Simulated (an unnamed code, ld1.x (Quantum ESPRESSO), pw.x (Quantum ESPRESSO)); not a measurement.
# Equation-of-state test of one TM potential (nitrogen)

- Element: nitrogen (N)
- Generator: ld1.x (Quantum ESPRESSO) 7.5
- Type: norm-conserving Troullier–Martins (Kleinman–Bylander form)
- Functional: PBEsol
- Relativity: scalar-relativistic
- Frozen core: [He]
- Valence charge: 5
- Reference configuration: 2s2 2p2.5 (charge +0.5)
- Partial waves: 2s (bound): rc 1.00 bohr; 2p (bound): rc 1.70 bohr; 3d channel at -0.2 Ry: rc 1.75 bohr
- Local potential: all-electron potential smoothed inside 0.90 bohr (lloc = -1)
- Core correction: a·sin(br)/r model core inside 0.78 bohr

Atomic tests: cutoffs needed: 50 Ry and 140 Ry (the cutoffs (Ry, on a coarse ladder) from which the occupation-weighted sum of valence levels, in a spherical-Bessel basis at the reference potential, stays within 10 and 1 mRy of its value at 400 Ry); ghost test: no extra level below or beside the all-electron valence levels (s, p, d, f tested) (spherical-Bessel basis up to 400 Ry, 20 bohr box); largest excitation error: +773 meV (all-electron minus pseudo) for 2s2 2p0, out of 7 test configurations.

Crystal test: fcc N in pw.x 7.5, no spin, 18³ k-points, Fermi–Dirac smearing 0.01 Ry, cutoffs 170/680 Ry. The reference is all-electron LAPW (unnamed code) with the same functional, mesh and smearing; V0 and B0 come from Birch–Murnaghan fits to the pressures at five volumes. Errors are pseudo minus all-electron; Δ is the rms difference of the E(V) curves that follow from these fits, minima aligned, over ±6 % about the mean V0. Mesh and smearing are coarse, so the numbers serve the comparison and aren't converged zero-temperature values; the lattice is a test structure that the element need not adopt. Spin polarisation is left out.

```json
{"V (Å³/atom)": "6.854", "P all-electron (GPa)": "12.37", "P pseudo (GPa)": "12.94"}
{"V (Å³/atom)": "7.035", "P all-electron (GPa)": "6.08", "P pseudo (GPa)": "6.62"}
{"V (Å³/atom)": "7.215", "P all-electron (GPa)": "0.53", "P pseudo (GPa)": "1.06"}
{"V (Å³/atom)": "7.395", "P all-electron (GPa)": "-4.34", "P pseudo (GPa)": "-3.83"}
{"V (Å³/atom)": "7.576", "P all-electron (GPa)": "-8.63", "P pseudo (GPa)": "-8.16"}
```

All-electron: a0 = 3.070 Å (V0 = 7.23 Å³/atom), B0 = 205.4 GPa.

Pseudopotential: mean pressure error (GPa): +0.52; a0 (Å): 3.073; a0 error (%): +0.08; B0 error (%): -0.6; Δ (meV/atom): 0.8.

Problem. At the middle volume, how do free energy and pressure move when the wave cutoff is lowered (ecutrho kept at four times it)?

Solution.

| cutoff (Ry) | shift of F (meV/atom) | shift of P (GPa) |
| --- | --- | --- |
| 76 | +72.7 | -0.86 |
| 102 | +35.0 | -2.35 |
| 136 | +3.1 | -0.66 |

Input at the middle volume:

```
&control
  calculation='scf', prefix='x', pseudo_dir='./', outdir='./tmp', tstress=.true., disk_io='low'
/
&system
  ibrav=0, nat=1, ntyp=1, ecutwfc=170, ecutrho=680, nbnd=9,
  occupations='smearing', smearing='fd', degauss=0.01
/
&electrons
  conv_thr=1e-09, mixing_beta=0.4, electron_maxstep=70
/
ATOMIC_SPECIES
N 1.0 N.UPF
CELL_PARAMETERS angstrom
  0.00000000 1.53368245 1.53368245
  1.53368245 0.00000000 1.53368245
  1.53368245 1.53368245 0.00000000
ATOMIC_POSITIONS crystal
N 0.0000 0.0000 0.0000
K_POINTS automatic
18 18 18 0 0 0
```

```bash
pw.x < N.scf.in > N.scf.out
```

Lines of the output:

```
Message from routine setup:
     using ibrav=0 with symmetry is DISCOURAGED, use correct ibrav instead
     lattice parameter (alat)  =       4.0987  a.u.
     unit-cell volume          =      48.6892 (a.u.)^3
     number of electrons       =         5.00
     number of Kohn-Sham states=            9
     kinetic-energy cutoff     =     170.0000  Ry
     charge density cutoff     =     680.0000  Ry
     scf convergence threshold =      1.0E-09
     Exchange-correlation= PBESOL
     number of k points=   195  Fermi-Dirac smearing, width (Ry)=  0.0100
     iteration #  1     ecut=   170.00 Ry     beta= 0.40
     total energy              =     -19.53149340 Ry
     estimated scf accuracy    <       0.03747272 Ry
     iteration #  2     ecut=   170.00 Ry     beta= 0.40
     total energy              =     -19.52913468 Ry
     estimated scf accuracy    <       0.00705699 Ry
     iteration #  3     ecut=   170.00 Ry     beta= 0.40
     total energy              =     -19.53008748 Ry
     estimated scf accuracy    <       0.00000887 Ry
     iteration #  4     ecut=   170.00 Ry     beta= 0.40
     total energy              =     -19.53008961 Ry
     estimated scf accuracy    <       0.00000103 Ry
     iteration #  5     ecut=   170.00 Ry     beta= 0.40
     total energy              =     -19.53008977 Ry
     estimated scf accuracy    <          5.0E-09 Ry
     iteration #  6     ecut=   170.00 Ry     beta= 0.40
     the Fermi energy is     9.0585 ev
!    total energy              =     -19.53008977 Ry
     estimated scf accuracy    <          4.1E-10 Ry
     smearing contrib. (-TS)   =      -0.00295580 Ry
     The total energy is F=E-TS. E is the sum of the following terms:
     one-electron contribution =       3.39707152 Ry
     hartree contribution      =       1.58382204 Ry
     xc contribution           =      -4.73368861 Ry
     ewald contribution        =     -19.77433892 Ry
     convergence has been achieved in   6 iterations
          total   stress  (Ry/bohr**3)                   (kbar)     P=       10.60
```

The run at the middle volume (195 k-points, 6 iterations) took about 34 s on one core of a shared host (Neoverse-V1, 32 threads, 247 GiB, load 7).
